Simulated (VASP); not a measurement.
# GaN: vibrations from molecular dynamics

GaN, F-43m (no. 216), 216 atoms in the cell. PBE, molecular dynamics; PAW potentials Ga, N (PBE set).

Ensemble: NVE; Target temperature (K): 700; Forces from: machine-learned force field; Force field trained on: 32 atoms, 2x2x2 mesh.

## Input

INCAR.step1:
```
SYSTEM = GaN
ML_LMLFF = .TRUE.       
ML_MODE  = run          
IBRION   = 0              ! ionic algorithm
ISYM     = 0            
ML_OUTBLOCK= 10           
TEBEG    = 700          
TEEND    = 700          
MDALGO   = 3            
LANGEVIN_GAMMA= 10 10        
ISIF     = 2              ! what is computed and relaxed
NSW      = 3000           ! ionic steps
POTIM    = 1.0            ! step
RANDOM_SEED= 907156 0 0    
```

INCAR.step2, as INCAR.step1 but for:
```
- ML_OUTBLOCK = 10
- MDALGO = 3
- LANGEVIN_GAMMA = 10 10
- NSW = 3000
+ ML_OUTBLOCK = 4
+ MDALGO = 1
+ ANDERSEN_PROB = 0.0
+ NSW = 8192
```

KPOINTS:
```
k-points
0
Gamma
  1 1 1
```

POSCAR.step1:
```
GaN
1.0
   13.5210036450      0.0000000000      0.0000000000
    0.0000000000     13.5210036450      0.0000000000
    0.0000000000      0.0000000000     13.5210036450
Ga N
108 108
Direct
    0.0000000000      0.0000000000      0.0000000000
    0.0000000000      0.0000000000      0.3333333333
    0.0000000000      0.0000000000      0.6666666667
    0.0000000000      0.3333333333      0.0000000000
    0.0000000000      0.3333333333      0.3333333333
    0.0000000000      0.3333333333      0.6666666667
    0.0000000000      0.6666666667      0.0000000000
    0.0000000000      0.6666666667      0.3333333333
    0.0000000000      0.6666666667      0.6666666667
    0.3333333333      0.0000000000      0.0000000000
    0.3333333333      0.0000000000      0.3333333333
    0.3333333333      0.0000000000      0.6666666667
    0.3333333333      0.3333333333      0.0000000000
    0.3333333333      0.3333333333      0.3333333333
    0.3333333333      0.3333333333      0.6666666667
    0.3333333333      0.6666666667      0.0000000000
    0.3333333333      0.6666666667      0.3333333333
    0.3333333333      0.6666666667      0.6666666667
    0.6666666667      0.0000000000      0.0000000000
    0.6666666667      0.0000000000      0.3333333333
    0.6666666667      0.0000000000      0.6666666667
    0.6666666667      0.3333333333      0.0000000000
    0.6666666667      0.3333333333      0.3333333333
    0.6666666667      0.3333333333      0.6666666667
    0.6666666667      0.6666666667      0.0000000000
    0.6666666667      0.6666666667      0.3333333333
    0.6666666667      0.6666666667      0.6666666667
    0.0000000000      0.1666666667      0.1666666667
    0.0000000000      0.1666666667      0.5000000000
    0.0000000000      0.1666666667      0.8333333333
    0.0000000000      0.5000000000      0.1666666667
    0.0000000000      0.5000000000      0.5000000000
    0.0000000000      0.5000000000      0.8333333333
    0.0000000000      0.8333333333      0.1666666667
    0.0000000000      0.8333333333      0.5000000000
    0.0000000000      0.8333333333      0.8333333333
    0.3333333333      0.1666666667      0.1666666667
    0.3333333333      0.1666666667      0.5000000000
    0.3333333333      0.1666666667      0.8333333333
    0.3333333333      0.5000000000      0.1666666667
    0.3333333333      0.5000000000      0.5000000000
    0.3333333333      0.5000000000      0.8333333333
    0.3333333333      0.8333333333      0.1666666667
    0.3333333333      0.8333333333      0.5000000000
    0.3333333333      0.8333333333      0.8333333333
    0.6666666667      0.1666666667      0.1666666667
    0.6666666667      0.1666666667      0.5000000000
    0.6666666667      0.1666666667      0.8333333333
    0.6666666667      0.5000000000      0.1666666667
    0.6666666667      0.5000000000      0.5000000000
    0.6666666667      0.5000000000      0.8333333333
    0.6666666667      0.8333333333      0.1666666667
    0.6666666667      0.8333333333      0.5000000000
    0.6666666667      0.8333333333      0.8333333333
    0.1666666667      0.0000000000      0.1666666667
    0.1666666667      0.0000000000      0.5000000000
    0.1666666667      0.0000000000      0.8333333333
    0.1666666667      0.3333333333      0.1666666667
    0.1666666667      0.3333333333      0.5000000000
    0.1666666667      0.3333333333      0.8333333333
    0.1666666667      0.6666666667      0.1666666667
    0.1666666667      0.6666666667      0.5000000000
    0.1666666667      0.6666666667      0.8333333333
    0.5000000000      0.0000000000      0.1666666667
    0.5000000000      0.0000000000      0.5000000000
    0.5000000000      0.0000000000      0.8333333333
    0.5000000000      0.3333333333      0.1666666667
    0.5000000000      0.3333333333      0.5000000000
    0.5000000000      0.3333333333      0.8333333333
[... 95 lines left out ...]
    0.2500000000      0.0833333333      0.7500000000
    0.2500000000      0.4166666667      0.0833333333
    0.2500000000      0.4166666667      0.4166666667
    0.2500000000      0.4166666667      0.7500000000
    0.2500000000      0.7500000000      0.0833333333
    0.2500000000      0.7500000000      0.4166666667
    0.2500000000      0.7500000000      0.7500000000
    0.5833333333      0.0833333333      0.0833333333
    0.5833333333      0.0833333333      0.4166666667
    0.5833333333      0.0833333333      0.7500000000
    0.5833333333      0.4166666667      0.0833333333
    0.5833333333      0.4166666667      0.4166666667
    0.5833333333      0.4166666667      0.7500000000
    0.5833333333      0.7500000000      0.0833333333
    0.5833333333      0.7500000000      0.4166666667
    0.5833333333      0.7500000000      0.7500000000
    0.9166666667      0.0833333333      0.0833333333
    0.9166666667      0.0833333333      0.4166666667
    0.9166666667      0.0833333333      0.7500000000
    0.9166666667      0.4166666667      0.0833333333
    0.9166666667      0.4166666667      0.4166666667
    0.9166666667      0.4166666667      0.7500000000
    0.9166666667      0.7500000000      0.0833333333
    0.9166666667      0.7500000000      0.4166666667
    0.9166666667      0.7500000000      0.7500000000
    0.2500000000      0.2500000000      0.2500000000
    0.2500000000      0.2500000000      0.5833333333
    0.2500000000      0.2500000000      0.9166666667
    0.2500000000      0.5833333333      0.2500000000
    0.2500000000      0.5833333333      0.5833333333
    0.2500000000      0.5833333333      0.9166666667
    0.2500000000      0.9166666667      0.2500000000
    0.2500000000      0.9166666667      0.5833333333
    0.2500000000      0.9166666667      0.9166666667
    0.5833333333      0.2500000000      0.2500000000
    0.5833333333      0.2500000000      0.5833333333
    0.5833333333      0.2500000000      0.9166666667
    0.5833333333      0.5833333333      0.2500000000
    0.5833333333      0.5833333333      0.5833333333
    0.5833333333      0.5833333333      0.9166666667
    0.5833333333      0.9166666667      0.2500000000
    0.5833333333      0.9166666667      0.5833333333
    0.5833333333      0.9166666667      0.9166666667
    0.9166666667      0.2500000000      0.2500000000
    0.9166666667      0.2500000000      0.5833333333
    0.9166666667      0.2500000000      0.9166666667
    0.9166666667      0.5833333333      0.2500000000
    0.9166666667      0.5833333333      0.5833333333
    0.9166666667      0.5833333333      0.9166666667
    0.9166666667      0.9166666667      0.2500000000
    0.9166666667      0.9166666667      0.5833333333
    0.9166666667      0.9166666667      0.9166666667
```

Commands (each step's output is kept before the next begins):
```
cat potpaw_PBE.64/Ga/POTCAR potpaw_PBE.64/N/POTCAR > POTCAR
cp ../ML_FF ML_FF
cp INCAR.step1 INCAR
cp POSCAR.step1 POSCAR
mpirun -np 8 vasp_std > vasp.out
cp CONTCAR POSCAR
cp ../ML_FF ML_FF
cp INCAR.step2 INCAR
mpirun -np 8 vasp_std > vasp.out
```

## Result

- Mean frequency (THz): 12.84
- Frequency under which 98 % lie (THz): 22.2
- Mean temperature (K): 701
- Standard error of the mean temperature (K): 0.1
- Spread of the conserved energy (meV/atom): 0.07
- Mean pressure (GPa): 13.31
- First-shell coordination: Ga-N 4.0

Course of the run:

| Time (fs) | Temperature (K) | Potential energy less the first (meV/atom) | Conserved energy less the first (meV/atom) |
|---|---|---|---|
| 4 | 706 | 0.0 | 0.00 |
| 624 | 717 | -1.5 | 0.00 |
| 1244 | 708 | -0.3 | -0.01 |
| 1860 | 699 | 0.9 | -0.00 |
| 2548 | 661 | 5.8 | 0.01 |
| 3168 | 691 | 1.9 | 0.00 |
| 3788 | 645 | 7.9 | 0.02 |
| 4408 | 684 | 2.7 | 0.01 |
| 5028 | 686 | 2.5 | -0.00 |
| 5648 | 718 | -1.7 | -0.01 |
| 6336 | 672 | 4.4 | 0.02 |
| 6952 | 694 | 1.4 | -0.01 |
| 7572 | 725 | -2.6 | -0.01 |
| 8192 | 697 | 1.1 | -0.00 |

Spectrum of the velocities (1/THz):

| Frequency (THz) | Ga | N |
|---|---|---|
| 2.5 | 0.0096 | 0.0015 |
| 3.5 | 0.0450 | 0.0071 |
| 4.5 | 0.0795 | 0.0094 |
| 5.5 | 0.1547 | 0.0151 |
| 6.5 | 0.0197 | 0.0016 |
| 7.5 | 0.0334 | 0.0029 |
| 8.5 | 0.0384 | 0.0024 |
| 9.5 | 0.0761 | 0.0020 |
| 10.5 | 0.0054 | 0.0005 |
| 11.5 | 0.0008 | 0.0006 |
| 12.5 | 0.0007 | 0.0009 |
| 13.5 | 0.0006 | 0.0013 |
| 14.5 | 0.0004 | 0.0018 |
| 15.5 | 0.0004 | 0.0026 |
| 16.5 | 0.0005 | 0.0035 |
| 17.5 | 0.0086 | 0.0547 |
| 18.5 | 0.0160 | 0.1356 |
| 19.5 | 0.0060 | 0.0896 |
| 20.5 | 0.0022 | 0.0319 |
| 21.5 | 0.0050 | 0.1005 |
| 22.5 | 0.0012 | 0.0162 |
| 23.5 | 0.0004 | 0.0028 |
| 24.5 | 0.0003 | 0.0019 |
| 25.5 | 0.0001 | 0.0008 |

REPORT:
```
MDALGO =   1
         ANDERSEN_PROB =  0.00000000
               SCALING =       0
                 CNEXP =     9.000   14.000
           RANDOM_SEED =            907156                0                0

   original number of atomic DOF:        645
   number of independent constraints:      0
   number of active DOF:                 645

========================================
         MD step No.       4
========================================

  >Energies
                    E_tot             E_pot             E_kin               EPS                ES
   e_b>   -0.12703132E+04   -0.12899207E+04    0.19607500E+02    0.00000000E+00    0.00000000E+00

  >Temperature
               T_sim     T_inst
   tmprt>    700.000    705.532

  >Thermostat, num. of collisions:                0

           RANDOM_SEED =            907156             5184                0

[... steps left out ...]

========================================
         MD step No.    8192
========================================

  >Energies
                    E_tot             E_pot             E_kin               EPS                ES
   e_b>   -0.12703139E+04   -0.12896894E+04    0.19375559E+02    0.00000000E+00    0.00000000E+00

  >Temperature
               T_sim     T_inst
   tmprt>    700.000    697.187

  >Thermostat, num. of collisions:                0

           RANDOM_SEED =            907156           616832               10
```

REPORT.step1:
```
MDALGO =   3
        LANGEVIN_GAMMA =    10.000   10.000
               SCALING =       0
                 CNEXP =     9.000   14.000
           RANDOM_SEED =            907156                0                0

   original number of atomic DOF:        648
   number of independent constraints:      0
   number of active DOF:                 648

  Atomic velocities initialized by STEP_tb

========================================
         MD step No.      10
========================================

  >Energies
                    E_tot             E_pot             E_kin               EPS                ES
   e_b>   -0.12899091E+04   -0.13010824E+04    0.11173260E+02    0.00000000E+00    0.00000000E+00

  >Temperature
               T_sim     T_inst
   tmprt>    700.000    400.184

           RANDOM_SEED =            907156            14256                0

[... steps left out ...]

========================================
         MD step No.    3000
========================================

  >Energies
                    E_tot             E_pot             E_kin               EPS                ES
   e_b>   -0.12702865E+04   -0.12902393E+04    0.19952785E+02    0.00000000E+00    0.00000000E+00

  >Temperature
               T_sim     T_inst
   tmprt>    700.000    714.633

           RANDOM_SEED =            907156           889296                3
```

OSZICAR:
```
4 T=   706. E= -.12703132E+04 F= -.12899207E+04 E0= -.12899207E+04  EK= 0.19608E+02 SP= 0.00E+00 SK= 0.00E+00
      8 T=   704. E= -.12703138E+04 F= -.12898875E+04 E0= -.12898875E+04  EK= 0.19574E+02 SP= 0.00E+00 SK= 0.00E+00
     12 T=   710. E= -.12703131E+04 F= -.12900332E+04 E0= -.12900332E+04  EK= 0.19720E+02 SP= 0.00E+00 SK= 0.00E+00
     16 T=   723. E= -.12703145E+04 F= -.12904086E+04 E0= -.12904086E+04  EK= 0.20094E+02 SP= 0.00E+00 SK= 0.00E+00
     20 T=   731. E= -.12703173E+04 F= -.12906445E+04 E0= -.12906445E+04  EK= 0.20327E+02 SP= 0.00E+00 SK= 0.00E+00
     24 T=   713. E= -.12703162E+04 F= -.12901415E+04 E0= -.12901415E+04  EK= 0.19825E+02 SP= 0.00E+00 SK= 0.00E+00
     28 T=   678. E= -.12703123E+04 F= -.12891492E+04 E0= -.12891492E+04  EK= 0.18837E+02 SP= 0.00E+00 SK= 0.00E+00
     32 T=   656. E= -.12703103E+04 F= -.12885440E+04 E0= -.12885440E+04  EK= 0.18234E+02 SP= 0.00E+00 SK= 0.00E+00
     36 T=   666. E= -.12703113E+04 F= -.12888210E+04 E0= -.12888210E+04  EK= 0.18510E+02 SP= 0.00E+00 SK= 0.00E+00
     40 T=   698. E= -.12703160E+04 F= -.12897074E+04 E0= -.12897074E+04  EK= 0.19391E+02 SP= 0.00E+00 SK= 0.00E+00
[... left out ...]
   6932 T=   727. E= -.12703148E+04 F= -.12905247E+04 E0= -.12905247E+04  EK= 0.20210E+02 SP= 0.00E+00 SK= 0.00E+00
   7144 T=   734. E= -.12703119E+04 F= -.12907227E+04 E0= -.12907227E+04  EK= 0.20411E+02 SP= 0.00E+00 SK= 0.00E+00
   7352 T=   698. E= -.12703143E+04 F= -.12897055E+04 E0= -.12897055E+04  EK= 0.19391E+02 SP= 0.00E+00 SK= 0.00E+00
   7564 T=   677. E= -.12703110E+04 F= -.12891278E+04 E0= -.12891278E+04  EK= 0.18817E+02 SP= 0.00E+00 SK= 0.00E+00
   7772 T=   665. E= -.12703102E+04 F= -.12888017E+04 E0= -.12888017E+04  EK= 0.18491E+02 SP= 0.00E+00 SK= 0.00E+00
   7984 T=   660. E= -.12703099E+04 F= -.12886430E+04 E0= -.12886430E+04  EK= 0.18333E+02 SP= 0.00E+00 SK= 0.00E+00
   8192 T=   697. E= -.12703139E+04 F= -.12896894E+04 E0= -.12896894E+04  EK= 0.19376E+02 SP= 0.00E+00 SK= 0.00E+00
```

OSZICAR.step1:
```
10 T=   400. E= -.12899091E+04 F= -.13010824E+04 E0= -.13010824E+04  EK= 0.11173E+02 SP= 0.00E+00 SK= 0.00E+00
     20 T=   414. E= -.12879893E+04 F= -.12995477E+04 E0= -.12995477E+04  EK= 0.11558E+02 SP= 0.00E+00 SK= 0.00E+00
     30 T=   415. E= -.12867121E+04 F= -.12983075E+04 E0= -.12983075E+04  EK= 0.11595E+02 SP= 0.00E+00 SK= 0.00E+00
     40 T=   310. E= -.12847459E+04 F= -.12933887E+04 E0= -.12933887E+04  EK= 0.86428E+01 SP= 0.00E+00 SK= 0.00E+00
     50 T=   459. E= -.12836412E+04 F= -.12964460E+04 E0= -.12964460E+04  EK= 0.12805E+02 SP= 0.00E+00 SK= 0.00E+00
     60 T=   466. E= -.12821141E+04 F= -.12951287E+04 E0= -.12951287E+04  EK= 0.13015E+02 SP= 0.00E+00 SK= 0.00E+00
     70 T=   459. E= -.12812531E+04 F= -.12940634E+04 E0= -.12940634E+04  EK= 0.12810E+02 SP= 0.00E+00 SK= 0.00E+00
     80 T=   518. E= -.12799913E+04 F= -.12944667E+04 E0= -.12944667E+04  EK= 0.14475E+02 SP= 0.00E+00 SK= 0.00E+00
     90 T=   558. E= -.12792257E+04 F= -.12948171E+04 E0= -.12948171E+04  EK= 0.15591E+02 SP= 0.00E+00 SK= 0.00E+00
    100 T=   573. E= -.12780847E+04 F= -.12940728E+04 E0= -.12940728E+04  EK= 0.15988E+02 SP= 0.00E+00 SK= 0.00E+00
[... left out ...]
   2540 T=   735. E= -.12684271E+04 F= -.12889623E+04 E0= -.12889623E+04  EK= 0.20535E+02 SP= 0.00E+00 SK= 0.00E+00
   2620 T=   730. E= -.12678530E+04 F= -.12882367E+04 E0= -.12882367E+04  EK= 0.20384E+02 SP= 0.00E+00 SK= 0.00E+00
   2690 T=   705. E= -.12672465E+04 F= -.12869381E+04 E0= -.12869381E+04  EK= 0.19692E+02 SP= 0.00E+00 SK= 0.00E+00
   2770 T=   704. E= -.12683061E+04 F= -.12879492E+04 E0= -.12879492E+04  EK= 0.19643E+02 SP= 0.00E+00 SK= 0.00E+00
   2850 T=   801. E= -.12655837E+04 F= -.12879509E+04 E0= -.12879509E+04  EK= 0.22367E+02 SP= 0.00E+00 SK= 0.00E+00
   2920 T=   696. E= -.12678345E+04 F= -.12872676E+04 E0= -.12872676E+04  EK= 0.19433E+02 SP= 0.00E+00 SK= 0.00E+00
   3000 T=   715. E= -.12702865E+04 F= -.12902393E+04 E0= -.12902393E+04  EK= 0.19953E+02 SP= 0.00E+00 SK= 0.00E+00
```

Limits: the forces come from a machine-learned force field (ML_FF) trained on 32 atoms, 2x2x2 mesh in a run that isn't shown, not from a calculation at each step.

VASP 6.6.1 took 70 s on 8 cores (AMD EPYC 9R45 (Zen 5)), a shared host.
